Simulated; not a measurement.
Below is a relaxed structure of Ge₅S. The cell was found from a structure generator's guess, not taken from experiment.

Level of theory: DFT PBE, scalar-relativistic, plane waves, PAW. Cutoff 420 eV, Γ-centred mesh, Gaussian smearing, no spin polarisation.

```
CELL_PARAMETERS angstrom
-2.88092 2.88092 3.89650
2.88092 -2.88092 3.89650
2.88092 2.88092 -3.89650
ATOMIC_POSITIONS crystal
Ge 0.50000 0.50000 0.50000
Ge 0.00000 0.00000 0.50000
Ge 0.50000 0.00000 0.00000
Ge 0.00000 0.50000 0.00000
Ge 0.50000 0.50000 0.00000
S 0.00000 0.00000 0.00000
```

Formation energies are uncorrected and refer to the elements' standard structures at the same level.

Question: Find its symmetry and describe it.

Answer: I4/mmm (No. 139). Conventional cell: a = 5.762 Å, c = 7.793 Å. Around Ge on a site of symmetry 2/m lie 2 S at 2.82 Å and 6 Ge at 2.82–2.88 Å; Ge on a site of symmetry 4/mmm has 8 Ge at 2.82 Å; S has 8 Ge at 2.82 Å.

Question: How far does it lie from the elements in energy?

Answer: +0.29 eV/atom. A positive value: parting into the elements would lower its energy.

Question: Is it a metal?

Answer: Yes, bands cross the Fermi level on the 10×10×10 mesh.

The last run used a 10×10×10 mesh for its 6-atom cell and Gaussian smearing of 0.10 eV. The reference form of S is held partly by dispersion forces, which this level lacks. A structure relaxed within its symmetry needn't be a true minimum. Another cell of Ge5S relaxed alike, in P-6m2, lies 44 meV/atom lower, so this cell isn't the stable form at this level.

Wall times with 6 atoms in the input, where recorded: PBE single point, 5.8 s; PBE cell relaxation (3 runs), 52 s to 14 min each. They ran on one thread of Intel Xeon Platinum 8259CL (Skylake/Cascade Lake). Launch command: `dft run input.yaml --threads 1 --pin off --max-ram 2560MiB --backend cpu --events-out ev --progress --plain --runs-dir out`. The times give a sense of scale, and aren't a controlled comparison. The hosts were shared, and the program was a development build.
